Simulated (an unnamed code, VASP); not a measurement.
# ZnO (ZnO (10-10), 5 units) in two plane-wave programs, part 2 of 2

One calculation is typed for both programs; each brings its own data sets. How far apart do they land? The cell is taken from a series of runs on this material, whose earlier steps may have relaxed, scaled, displaced or heated it; both programs get it as it stands.

VASP 6.6.1 and the unnamed code.

So far: Starting point; VASP: single point, PBE, pair 1.

**3. The unnamed code: single point, PBE, pair 1**

Level of this step: the unnamed code beside VASP: Kohn-Sham DFT, plane waves, PBE (unnamed code).

The unnamed code runs on its default PAW (the set named soft_2) files.

The same cell, functional and mesh now go to the unnamed code, which takes its cutoff from its data sets.

The input, input.yaml:

```yaml
crystal:
  lattice:
    - [3.25, 0.0, 0.0]
    - [0.0, 5.21, 0.0]
    - [0.0, 0.0, 30.1965244366]
  atoms:
    - { symbol: Zn, position: [0.0, 0.0342450076, 0.3046678851] }
    - { symbol: O, position: [0.0, 0.3845820193, 0.2928536287] }
    - { symbol: Zn, position: [0.5, 0.4964942536, 0.3215317503] }
    - { symbol: O, position: [0.5, 0.8775199474, 0.3264984096] }
    - { symbol: Zn, position: [0.5, -0.0015524759, 0.3909974583] }
    - { symbol: O, position: [0.5, 0.3787712484, 0.3875217646] }
    - { symbol: Zn, position: [0.0, 0.4918884969, 0.4196142652] }
    - { symbol: O, position: [0.0, 0.8765033611, 0.4217518487] }
    - { symbol: Zn, position: [0.0, -0.0058394714, 0.4848488267] }
    - { symbol: O, position: [0.0, 0.3773876257, 0.4830720957] }
    - { symbol: Zn, position: [0.5, 0.4941605288, 0.5151511739] }
    - { symbol: O, position: [0.5, 0.8773876255, 0.5169279048] }
    - { symbol: Zn, position: [0.5, -0.0081115044, 0.5803857353] }
    - { symbol: O, position: [0.5, 0.3765033595, 0.5782481514] }
    - { symbol: Zn, position: [0.0, 0.4984475222, 0.6090025419] }
    - { symbol: O, position: [0.0, 0.878771246, 0.6124782355] }
    - { symbol: Zn, position: [0.0, -0.0035057499, 0.6784682492] }
    - { symbol: O, position: [0.0, 0.3775199435, 0.6735015903] }
    - { symbol: Zn, position: [0.5, 0.5342450021, 0.695332115] }
    - { symbol: O, position: [0.5, 0.884582014, 0.7071463699] }
kpoints:
  mp_grid: { grid: [8, 6, 1] }
hamiltonian:
  xc: pbe
scf:
  occupations: { method: fixed }
  convergence: { dr2_threshold: 1.0e-09 }
efield:
  axis: 3
  dipole_correction: true
  ramp_position: 0.97
  ramp_width: 0.06
output:
  eigenvalues: true
  write_potential: true
  write_density: true
  volumetric_format: npy
```

The run is started by

```console
dft run input.yaml --threads 16 --pin off --max-ram 32768MiB --backend cpu --events-out ev --progress --plain --runs-dir out
```

Numbers of over 12 decimals in the logs are rounded to 6 here.

The program printed:

```text
Engine: dft, aarch64-unknown-linux-gnu
Pseudopotentials: kind: paw
Pseudopotential: Zn, paw, valence charge 12, recommended cutoff 420 eV (normal), Zn.paw
Pseudopotential: O, paw, valence charge 6, recommended cutoff 420 eV (normal), O.paw
Functional definition: PBE
  parameter kappa = 0.804
  parameter beta = 0.066725
  exchange = pbe_x(kappa = kappa, mu = beta*pi^2/3)
  correlation = pbe_c(beta = beta)
Crystal: 20 atoms, lattice volume = 511.303 Å³
Basis set: ecut = 420 eV, 10067 PW (Γ)
Bands: 110, of which v1, the nominal top of the filled ones, is band 90 counted from 1 (89 counted from 0)
Symmetry: 2 space group operations
k-points: 20 of 48 (time reversal used)
Non-local potential: Zn, projectors of the file, l = 0: 2, l = 1: 2, l = 2: 3, l = 3: 1
Non-local potential: O, projectors of the file, l = 0: 2, l = 1: 2, l = 2: 1
PAW form: soft (Blöchl's): semilocal exchange-correlation on the pseudo side does not see the compensation charge
PAW one-centre angular grid: Zn, 590 points (default); XC on 64 Gauss nodes
PAW one-centre angular grid: O, 110 points (default); XC on 64 Gauss nodes
Initial density: superposition of atomic densities (neutral atoms: chi_scale 0, normalization atom), corrected by the library's trained network
Initial wavefunctions: pseudopotential atomic-orbital guess
Functional: x = pbe(κ = 0.804, μ = 0.219515), c = pbe(β = 0.066725)
SCF iter   1: F=—  HF=-38866.524805 eV  |F-HF|=—  |Δ(HF+E_count)|=         —  Δρ=1.48e-3  dr2=3.05e-2  ethr=1.77e-3  p=0.000 e·Å  D=3.64e-9 V/Å  ΔV_dip=-0.00 eV  dr2_dipole=1.77e-8  V_vac-E_F(+/−)=5.59/5.59 eV  ⟨swp⟩=5.5  Hψ=8469  notcnv=0  defer=349
efield: sawtooth ramp at fractional position 0.9700 (set: `efield.ramp_position`, or a place that a band, a saddle search or an elastic batch's reference lends), width 0.0600; the density the first Hamiltonian is built on has a dipole p = 0.000 e·Å; the dipole correction subtracts the counter field D = 3.64e-9 V/Å, which shifts the + side's vacuum level by -0.00 eV against the − side's; the planar-averaged density in the ramp window peaks in size at 8.0e-6 e/Å³
preconditioner: auto → Resta (q_TF=auto, 2.293 Å⁻¹)  ε∞=4.4  [insulator: Δε(μ)=0.874 eV  Ē_g=11.925 eV  n_scr=94 (ndim 8)  ℏωp=22.0 eV  f_vac=0.515  ε∞_Penn≈4.4  vacuum switching on, ρ_ref=1.0e-2 e/Å³]
SCF iter   2: F=—  HF=-38866.525040 eV  |F-HF|=—  |Δ(HF+E_count)|=   2.35e-4  Δρ=6.34e-4  dr2=5.31e-3  ethr=1.70e-5  p=-0.000 e·Å  D=-1.23e-5 V/Å  ΔV_dip=0.00 eV  dr2_dipole=6.48e-9  V_vac-E_F(+/−)=5.67/5.67 eV  ⟨swp⟩=2.8  Hψ=4310  notcnv=0  defer=360
density mixer auto → msr1: gapped (density of states about μ 0.13 of a free-electron gas's, 94 screened modes)
SCF iter   3: F=—  HF=-38866.525072 eV  |F-HF|=—  |Δ(HF+E_count)|=   3.28e-5  Δρ=4.98e-4  dr2=1.61e-3  ethr=2.95e-6  p=-0.000 e·Å  D=-1.03e-6 V/Å  ΔV_dip=0.00 eV  dr2_dipole=6.49e-11  V_vac-E_F(+/−)=5.74/5.74 eV  ⟨swp⟩=2.1  Hψ=3558  notcnv=0  defer=360
SCF iter   4: F=—  HF=-38866.524853 eV  |F-HF|=—  |Δ(HF+E_count)|=   2.20e-4  Δρ=1.53e-4  dr2=1.27e-4  ethr=8.93e-7  p=0.000 e·Å  D=2.19e-6 V/Å  ΔV_dip=-0.00 eV  dr2_dipole=1.87e-10  V_vac-E_F(+/−)=5.77/5.77 eV  ⟨swp⟩=2.0  Hψ=3548  notcnv=0  defer=360
SCF iter   5: F=—  HF=-38866.524873 eV  |F-HF|=—  |Δ(HF+E_count)|=   2.07e-5  Δρ=1.21e-4  dr2=7.35e-5  ethr=7.04e-8  p=-0.000 e·Å  D=-1.81e-6 V/Å  ΔV_dip=0.00 eV  dr2_dipole=2.19e-10  V_vac-E_F(+/−)=5.78/5.78 eV  ⟨swp⟩=2.0  Hψ=3702  notcnv=0  defer=357
SCF iter   6: F=—  HF=-38866.524860 eV  |F-HF|=—  |Δ(HF+E_count)|=   1.35e-5  Δρ=2.69e-5  dr2=4.42e-6  ethr=4.08e-8  p=-0.000 e·Å  D=-1.01e-6 V/Å  ΔV_dip=0.00 eV  dr2_dipole=4.41e-11  V_vac-E_F(+/−)=5.79/5.79 eV  ⟨swp⟩=2.0  Hψ=3601  notcnv=0  defer=335
SCF iter   7: F=—  HF=-38866.525095 eV  |F-HF|=—  |Δ(HF+E_count)|=   2.35e-4  Δρ=1.38e-5  dr2=8.03e-7  ethr=2.46e-9  p=0.000 e·Å  D=4.17e-7 V/Å  ΔV_dip=-0.00 eV  dr2_dipole=3.97e-12  V_vac-E_F(+/−)=5.79/5.79 eV  ⟨swp⟩=2.0  Hψ=3797  notcnv=0  defer=332
SCF iter   8: F=—  HF=-38866.525095 eV  |F-HF|=—  |Δ(HF+E_count)|=   4.67e-8  Δρ=7.20e-6  dr2=2.48e-7  ethr=4.46e-10  p=0.000 e·Å  D=2.32e-7 V/Å  ΔV_dip=-0.00 eV  dr2_dipole=7.68e-13  V_vac-E_F(+/−)=5.79/5.79 eV  ⟨swp⟩=2.0  Hψ=3706  notcnv=0  defer=332
SCF iter   9: F=—  HF=-38866.525095 eV  |F-HF|=—  |Δ(HF+E_count)|=   1.44e-8  Δρ=2.97e-6  dr2=4.19e-8  ethr=1.38e-10  p=-0.000 e·Å  D=-1.29e-7 V/Å  ΔV_dip=0.00 eV  dr2_dipole=2.01e-12  V_vac-E_F(+/−)=5.79/5.79 eV  ⟨swp⟩=2.3  Hψ=3541  notcnv=0  defer=333
SCF iter  10: F=—  HF=-38866.525095 eV  |F-HF|=—  |Δ(HF+E_count)|=   1.32e-8  Δρ=1.89e-6  dr2=1.61e-8  ethr=2.33e-11  p=0.000 e·Å  D=1.09e-7 V/Å  ΔV_dip=-0.00 eV  dr2_dipole=5.12e-13  V_vac-E_F(+/−)=5.79/5.79 eV  ⟨swp⟩=2.0  Hψ=3650  notcnv=0  defer=333
SCF iter  11: F=-38866.525095 eV  HF=-38866.525095 eV  |F-HF|=1.24e-10  |Δ(HF+E_count)|=   2.86e-9  Δρ=3.58e-7  dr2=6.43e-10  ethr=1.00e-12  p=0.000 e·Å  D=2.67e-8 V/Å  ΔV_dip=-0.00 eV  dr2_dipole=8.80e-15  V_vac-E_F(+/−)=5.79/5.79 eV  ⟨swp⟩=15.2  Hψ=12956  notcnv=0
SCF 1 converged in 11 iterations: F = -38866.525095 eV  dr2 = 6.43e-10
  greatest PAW one-centre occupation: 0.988 electrons in one spin orbital (limit 2), on the Zn atom at site 18 (counted from 0), in its partial waves of l = 2
WARN: The output density's exchange-correlation potential varies sharply where the density is thin. Do not read a vacuum level from v_tot or v_xc, or from such a field of the output density. On a cell that repeats whose density bears no net charge and no dipole along the vacuum's axis use v_es (v_loc + v_h of the components); under efield.dipole_correction with no amplitude use v_es + v_field, which holds any externa [...]
SCF converged after 11 iterations
Free energy (F): -38866.525095 eV
Harris-Foulkes:  -38866.525095 eV  (|F-HF|=1.24e-10)
Internal energy: -38866.525095 eV  (E = F + TS)
E sigma→0 (E₀):  -38866.525095 eV
Fermi energy:    0.354399 eV
Dipole field:    D = -0.000000 V/Å  (p = -0.000000 e·Å, saw-weighted, corrected)
Work function:   Φ+ = 5.7884 eV   Φ− = 5.7884 eV
Levels:          The Fermi level and band energies are counted from a zero that moves with the ramp; work functions are not
--- Per-component energies (eV) ---
  E_band       = -939.127694
  E_kinetic    = 3052.658276
  E_local      = -269059.939619  (includes V_loc(G=0)·N_el)
  E_nonlocal   = 6672.078569
  E_hartree    = 132116.260112
  E_xc         = -2098.017705
  E_vxc        = -1446.565252  (∫ρ·V_xc dr)
  E_paw        = -19897.870005  (= ΣΔE_a)
  E_vpaw       = -4389.901463  (= ΣTr[D̂ρ^β])
  E_aug_tail   = 0.020731  (compensation charges beyond the density's cutoff)
  E_efield     = 0.000000  (sawtooth field / dipole correction)
  E_vefield    = 0.000000  (∫n·V_field dr)
  E_ewald      = 110348.284546
  E_smearing   = -0.000000  (= −TS)
  E_closure    = -0.000000  (closes the sum)
  Σ components = -38866.525095   (vs F -38866.525095, Δ=0.00e0)
--- Band table (eV; the first three rows and the last of 20) ---
  k-point 0: bands = [... 86 lower, 0.0140, 0.0338, 0.3374, 0.3544, 1.1812, 1.8646, 2.7689, 3.7454, ... 16 higher]
  k-point 1: bands = [... 86 lower, -0.0418, -0.0330, 0.2706, 0.2902, 1.6963, 2.2089, 2.9822, 3.8564, ... 16 higher]
  k-point 2: bands = [... 86 lower, -0.0419, -0.0367, 0.1124, 0.1352, 2.6233, 2.9777, 3.5520, 4.1907, ... 16 higher]
  k-point 19: bands = [... 86 lower, -1.0915, -1.0915, -0.6604, -0.6604, 5.4230, 5.4230, 5.9511, 5.9511, ... 16 higher]
```

Elapsed: 19 s, on 16 threads of Arm Neoverse V1, shared host; peak memory 4.3 GiB.

Reading the cycles: dr2 is the Hartree energy of the density residual (eV), the measure of convergence; HF is the Harris–Foulkes estimate of the energy, which meets the free energy F at convergence.

**4. Side by side**

Known differences besides the potentials themselves: fixed occupations in the unnamed code, narrow Gaussian smearing in VASP; the cutoff is 420 eV in the unnamed code and 520 eV in VASP. Total energies have different zeros and are not compared.

Both answers:

```csv
quantity,unnamed code,VASP,difference
gap on the k mesh (eV),0.827,0.811,+0.015
```

A gap on the mesh is an upper bound, since the band edges may lie between its points. Where the cell holds vacuum, a pressure given here is an average over it and none of the material.

**5. The unnamed code: single point, PBE, pair 2**

A single point takes one fixed geometry, so differences don't come from the geometry; what else differs is listed under the comparison. This pair takes another cell of the material, with 24 atoms against 20 for the pair before.

The cell is taken from a series of runs on this material, whose earlier steps may have relaxed, scaled, displaced or heated it; both programs get it as it stands.

The input, input.yaml:

```yaml
crystal:
  lattice:
    - [3.25, 0.0, 0.0]
    - [0.0, 5.21, 0.0]
    - [0.0, 0.0, 33.0111069989]
  atoms:
    - { symbol: Zn, position: [0.0, 0.0350412236, 0.2776758423] }
    - { symbol: O, position: [0.0, 0.3854935216, 0.2669674852] }
    - { symbol: Zn, position: [0.5, 0.4972559612, 0.2932261814] }
    - { symbol: O, position: [0.5, 0.8783658237, 0.2976498355] }
    - { symbol: Zn, position: [0.5, -0.0005688209, 0.3566160804] }
    - { symbol: O, position: [0.5, 0.3797888186, 0.3535925851] }
    - { symbol: Zn, position: [0.0, 0.4926627053, 0.3830143584] }
    - { symbol: O, position: [0.0, 0.8774032684, 0.3847434596] }
    - { symbol: Zn, position: [0.0, -0.0045571176, 0.4423581862] }
    - { symbol: O, position: [0.0, 0.3785625011, 0.4410622849] }
    - { symbol: Zn, position: [0.5, 0.4944036382, 0.4706756683] }
    - { symbol: O, position: [0.5, 0.8781484616, 0.4717197593] }
    - { symbol: Zn, position: [0.5, -0.0055963615, 0.5293243321] }
    - { symbol: O, position: [0.5, 0.3781484617, 0.5282802413] }
    - { symbol: Zn, position: [0.0, 0.4954428836, 0.5576418142] }
    - { symbol: O, position: [0.0, 0.878562502, 0.5589377156] }
    - { symbol: Zn, position: [0.0, -0.0073372915, 0.6169856419] }
    - { symbol: O, position: [0.0, 0.3774032706, 0.6152565408] }
    - { symbol: Zn, position: [0.5, 0.4994311832, 0.6433839195] }
    - { symbol: O, position: [0.5, 0.8797888213, 0.6464074145] }
    - { symbol: Zn, position: [0.5, -0.0027440346, 0.7067738181] }
    - { symbol: O, position: [0.5, 0.3783658277, 0.702350164] }
    - { symbol: Zn, position: [0.0, 0.5350412272, 0.7223241574] }
    - { symbol: O, position: [0.0, 0.8854935255, 0.733032514] }
kpoints:
  mp_grid: { grid: [8, 6, 1] }
hamiltonian:
  xc: pbe
scf:
  occupations: { method: fixed }
  convergence: { dr2_threshold: 1.0e-09 }
efield:
  axis: 3
  dipole_correction: true
  ramp_position: 0.97
  ramp_width: 0.06
output:
  eigenvalues: true
  write_potential: true
  write_density: true
  volumetric_format: npy
```

The program printed:

```text
[...]
Crystal: 24 atoms, lattice volume = 558.961 Å³
Basis set: ecut = 420 eV, 10977 PW (Γ)
Bands: 132, of which v1, the nominal top of the filled ones, is band 108 counted from 1 (107 counted from 0)
Symmetry: 2 space group operations
k-points: 20 of 48 (time reversal used)
[...]
k-point 1: bands = [... 104 lower, 0.5746, 0.5864, 0.8822, 0.8897, 2.2650, 2.6749, 3.2936, 4.0270, ... 20 higher]
  k-point 2: bands = [... 104 lower, 0.5673, 0.5709, 0.7252, 0.7352, 3.2060, 3.4863, 3.9427, 4.4916, ... 20 higher]
  k-point 19: bands = [... 104 lower, -0.4816, -0.4816, -0.0541, -0.0541, 6.0248, 6.0248, 6.5216, 6.5216, ... 20 higher]
[key lines of the parts left out:]
SCF converged after 11 iterations
Free energy (F): -46640.207643 eV
Fermi energy:    0.954072 eV
Dipole field:    D = -0.000000 V/Å  (p = -0.000001 e·Å, saw-weighted, corrected)
Work function:   Φ+ = 5.7894 eV   Φ− = 5.7894 eV
```

Run time: 27 s. Hardware: 16 threads of Arm Neoverse V1, shared host; peak memory 5.5 GiB.

**6. VASP: single point, PBE, pair 2**

The same cell, functional and mesh now go to VASP, with its own data sets.

The input, INCAR:

```
SYSTEM = ZnO
PREC = Accurate
ENCUT = 520
EDIFF = 1E-06
NELM = 120
ISMEAR = 0
SIGMA = 0.01
LREAL = .FALSE.
ALGO = Normal
GGA = PE
NBANDS = 133
LORBIT = 11
LWAVE = .FALSE.
LCHARG = .FALSE.
ISIF = 2
LDIPOL = .TRUE.
IDIPOL = 3
DIPOL = 0.5 0.5 0.5
LVHAR = .TRUE.
LASPH = .TRUE.
GGA_COMPAT = .FALSE.
EFERMI = MIDGAP
NELMDL = -8
KPAR = 4
```

The input, POSCAR:

```
ZnO
1.0
    3.2500000000      0.0000000000      0.0000000000
    0.0000000000      5.2100000000      0.0000000000
    0.0000000000      0.0000000000     33.0111069989
Zn O
12 12
Direct
    0.0000000000      0.0350412254      0.2776758423
    0.5000000000      0.4972559633      0.2932261815
    0.5000000000      0.9994311812      0.3566160803
    0.0000000000      0.4926627069      0.3830143581
    0.0000000000      0.9954428830      0.4423581858
    0.5000000000      0.4944036384      0.4706756680
    0.5000000000      0.9944036384      0.5293243318
    0.0000000000      0.4954428830      0.5576418138
    0.0000000000      0.9926627069      0.6169856416
    0.5000000000      0.4994311812      0.6433839194
    0.5000000000      0.9972559633      0.7067738182
    0.0000000000      0.5350412254      0.7223241574
    0.0000000000      0.3854935236      0.2669674854
    0.5000000000      0.8783658257      0.2976498356
    0.5000000000      0.3797888200      0.3535925851
    0.0000000000      0.8774032695      0.3847434592
    0.0000000000      0.3785625015      0.4410622845
    0.5000000000      0.8781484616      0.4717197588
    0.5000000000      0.3781484616      0.5282802408
    0.0000000000      0.8785625016      0.5589377152
    0.0000000000      0.3774032695      0.6152565404
    0.5000000000      0.8797888200      0.6464074146
    0.5000000000      0.3783658257      0.7023501641
    0.0000000000      0.8854935236      0.7330325142
```

The input, KPOINTS:

```
Automatic mesh
0
Gamma
8 6 1
0 0 0
```

PAW data sets: Zn and O (PBE family, release 64).

The run is started by

```console
mpirun -np 4 vasp_std
```

The program printed:

```text
[banner, memory and clock lines left out]
running    4 mpi-ranks, on    1 nodes
[...]
[... a notice as in an earlier step ...]

 LDA part: xc-table for (Slater+PW92), standard interpolation
 POSCAR, INCAR and KPOINTS ok, starting setup
[...]
entering main loop
       N       E                     dE             d eps       ncg     rms          rms(c)
DAV:   1     0.254190812448E+04    0.25419E+04   -0.98269E+04  5336   0.191E+03
DAV:   2     0.450531245120E+03   -0.20914E+04   -0.19550E+04  5600   0.497E+02
DAV:   3    -0.703237576598E+02   -0.52086E+03   -0.50736E+03  5820   0.232E+02
DAV:   4    -0.124629961029E+03   -0.54306E+02   -0.53619E+02  5984   0.760E+01
[...]
DAV:  29    -0.105160809944E+03   -0.19800E-05   -0.11500E-07  3700   0.243E-03    0.981E-04
DAV:  30    -0.105160814151E+03   -0.42070E-05   -0.12901E-07  3596   0.354E-03    0.111E-03
DAV:  31    -0.105160815118E+03   -0.96761E-06   -0.11097E-07  3761   0.313E-03
   1 F= -.10516082E+03 E0= -.10516082E+03  d E =0.000000E+00
```

From OUTCAR (step 6):

```text
  Total        8.2546626      9.2014367      1.3323610      0.0000000      0.0000000      0.0000000
  in kB       23.6607626     26.3745496      3.8190147      0.0000000      0.0000000      0.0000000
  external PRESSURE =      17.9514423 kB  Pullay stress =       0.0000000 kB

 POSITION                                       TOTAL-FORCE (eV/Angst)
 -----------------------------------------------------------------------------------
      0.00000      0.18256      9.16639         0.000000     -0.050292     -0.029968
      1.62500      2.59070      9.67972         0.000000      0.004873      0.029805
      1.62500      5.20704     11.77229         0.000000     -0.006251     -0.014964
      0.00000      2.56677     12.64373         0.000000      0.001214      0.008781
      0.00000      5.18626     14.60273         0.000000     -0.003531     -0.005290
      1.62500      2.57584     15.53752         0.000000     -0.002134      0.001778
      1.62500      5.18084     17.47358         0.000000     -0.002134     -0.001778
      0.00000      2.58126     18.40837         0.000000     -0.003531      0.005290
      0.00000      5.17177     20.36738         0.000000      0.001214     -0.008781
      1.62500      2.60204     21.23882         0.000000     -0.006251      0.014964
      1.62500      5.19570     23.33139         0.000000      0.004873     -0.029805
      0.00000      2.78756     23.84472         0.000000     -0.050292      0.029968
      0.00000      2.00842      8.81289         0.000000      0.069245     -0.088706
      1.62500      4.57629      9.82575         0.000000     -0.029836      0.014426
[...]
-----------------------------------------------------------------------------------
    total drift:                                0.000000     -0.008100      0.000075

  FREE ENERGIE OF THE ION-ELECTRON SYSTEM (eV)
  ---------------------------------------------------
  free  energy   TOTEN  =      -105.1608151185 eV

  energy  without entropy=     -105.1608151185  energy(sigma->0) =     -105.16081512

[... 3 further parts left out ...]
[key lines of the parts left out:]
E-fermi :  -1.7423
```

**7. Comparison**

Compared:

```csv
quantity,unnamed code,VASP,difference
gap on the k mesh (eV),0.777,0.761,+0.016
```

A gap on the mesh is an upper bound, since the band edges may lie between its points. Where the cell holds vacuum, a pressure given here is an average over it and none of the material.

**8. What came out**

```json
{
 "difference in gap on the k mesh (single point, PBE, pair 1)": "0.015 eV",
 "difference in gap on the k mesh (single point, PBE, pair 2)": "0.016 eV"
}
```

In words: The difference in gap on the k mesh is 0.016 eV (single point, PBE, pair 2), within the 0.08 eV picked in this series as the mark of a large difference. VASP runs on this material, other cells and data sets included, that failed, so that no pair exists: relaxation of the atoms, PBE (timeout). Such differences can come from data sets, numerical settings and the points named under the comparisons, not from the functional's error against experiment.

[Lines on the potential files, build, host, timing and source positions are cut from VASP's logs without a mark.]

[Logs are printed without paths, hosts, clocks, repeated set-up lines and the standing remarks that a program may print on its own settings, such as how far it seeks lower states.]

[Hosts, paths, dates, database ids (printed as entryN), source tags and the programs' standing remarks are cut or masked in the printed files.]

[VASP runs that did not converge can be left out without a line of their own.]
